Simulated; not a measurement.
## Single run: YB2C2

Input:

```yaml
crystal:
  lattice:
    - [3.687909, 0.0, 0.0]
    - [0.0, 3.687909, 0.0]
    - [0.0, 0.0, 7.646106]
  atoms:
    - { symbol: C, position: [0.173, 0.5, 0.25] }
    - { symbol: C, position: [0.5, 0.827, 0.75] }
    - { symbol: C, position: [0.827, 0.5, 0.25] }
    - { symbol: C, position: [0.5, 0.173, 0.75] }
    - { symbol: "Y", position: [0.0, 0.0, 0.0] }
    - { symbol: "Y", position: [0.0, 0.0, 0.5] }
    - { symbol: B, position: [0.5, 0.226, 0.25] }
    - { symbol: B, position: [0.226, 0.5, 0.75] }
    - { symbol: B, position: [0.5, 0.774, 0.25] }
    - { symbol: B, position: [0.774, 0.5, 0.75] }
  symmetry: { tolerance: 0.0003 }
kpoints:
  mp_grid: { grid: [5, 5, 3], shift: [0, 0, 0] }
magnetization:
  spin_polarized: false
scf:
  occupations: { method: cold, width: 0.2479 }
  lower_state_search: light
hamiltonian:
  pseudopotentials: { kind: paw }
  xc: rpbe
basis:
  ecutwfc: 500
output:
  forces: true
  stress: true
  eigenvalues: true
```

Launch command:

```bash
dft run input.yaml --threads 1 --pin off --max-ram 2560MiB --backend cpu --events-out ev --progress --plain --runs-dir out
```

Origin of the cell: a known structure type with other elements, at an estimated volume, so it need not be a known compound.

Output (shortened):

```
SCF iter   1: F=—  HF=-9349.331532 eV  Δρ=6.47e-3  dr2=7.28e-2
SCF iter   2: F=—  HF=-9349.319808 eV  S|Δr|=    0.00e0  Δρ=3.48e-3  dr2=2.10e-2  defer=1
SCF iter   3: F=—  HF=-9349.315323 eV  S|Δr|=    0.00e0  Δρ=6.33e-4  dr2=4.78e-4  defer=1
SCF iter   4: F=—  HF=-9349.315261 eV  S|Δr|=    0.00e0  Δρ=1.65e-4  dr2=2.19e-5  defer=1
SCF iter   5: F=—  HF=-9349.315223 eV  S|Δr|=    0.00e0  Δρ=3.78e-5  dr2=1.10e-6  defer=1
SCF iter   6: F=-9349.315223 eV  HF=-9349.315223 eV  S|Δr|=    0.00e0  Δρ=6.04e-6  dr2=4.07e-8
SCF 1 converged in 6 iterations: F = -9349.315223 eV  dr2 = 4.07e-8
SCF converged after 6 iterations
Stability not checked: this state was not tested for a lower state beside it, because cold or Methfessel-Paxton smearing, or corrected tetrahedra, fill the levels in a way that the test cannot read (fill_not_monotonic; […]
Free energy (F): -9349.315223 eV
Harris-Foulkes:  -9349.315223 eV  (|F-HF|=1.32e-8)
Internal energy: -9349.289498 eV  (E = F + TS)
E sigma→0 (E₀):  -9349.306648 eV
Entropy (-TS):   -0.025725 eV (-2.572 meV/atom)
Fermi energy:    12.369434 eV
--- Per-component energies (eV) ---
  E_band       = -95.253974
  E_kinetic    = 1190.328320
  E_local      = -1548.656811  (includes V_loc(G=0)·N_el)
  E_nonlocal   = 251.923077
  E_hartree    = 476.473881
  E_xc         = -677.668341
  E_vxc        = -801.019892  (∫ρ·V_xc dr)
  E_paw        = -6384.500102  (= ΣΔE_a)
  E_vpaw       = -140.771901  (= ΣTr[D̂ρ^β])
  E_aug_tail   = 0.000019  (compensation charges beyond the density's cutoff)
  E_ewald      = -2656.944159
  E_core_change = -0.245382  (= ΣΔE_core)
  E_smearing   = -0.025725  (= −TS)
  Σ components = -9349.315223   (vs F -9349.315223, Δ=0.00e0)
--- Forces (eV/Å), atoms counted from 1 ---
  atom   1  C      6.615634     0.000000    -0.000000
  atom   2  C      0.000000    -6.615634    -0.000000
  atom   3  C     -6.615634     0.000000     0.000000
  atom   4  C     -0.000000     6.615634     0.000000
  atom   5  Y     -0.000000     0.000000     0.000000
  atom   6  Y      0.000000     0.000000    -0.000000
  atom   7  B      0.000000    -1.358632    -0.000000
  atom   8  B     -1.358632     0.000000    -0.000000
  atom   9  B     -0.000000     1.358632     0.000000
  atom  10  B      1.358632     0.000000     0.000000
  max |Σ_I F_I| component: 6.66e-16 eV/Å
--- Stress (GPa, compression-positive) ---
       26.727889      -0.000000       0.000000
       -0.000000      26.727889      -0.000000
        0.000000      -0.000000      -5.657278
  P = ⅓ Tr σ = 15.9328 GPa (159.328 kbar)
```

Caveats: forces of this functional can be a tenth off on datasets made under PBE; the given cell is far from equilibrium, with atoms too close or a volume far off; the k mesh is coarse if the cell is a metal; wide smearing.

It ran for 2.8 s on 1 thread of Intel(R) Xeon(R) Platinum 8375C CPU @ 2.90GHz (Ice Lake) (shared host), peak memory 0.44 GiB, from the program's own first density.
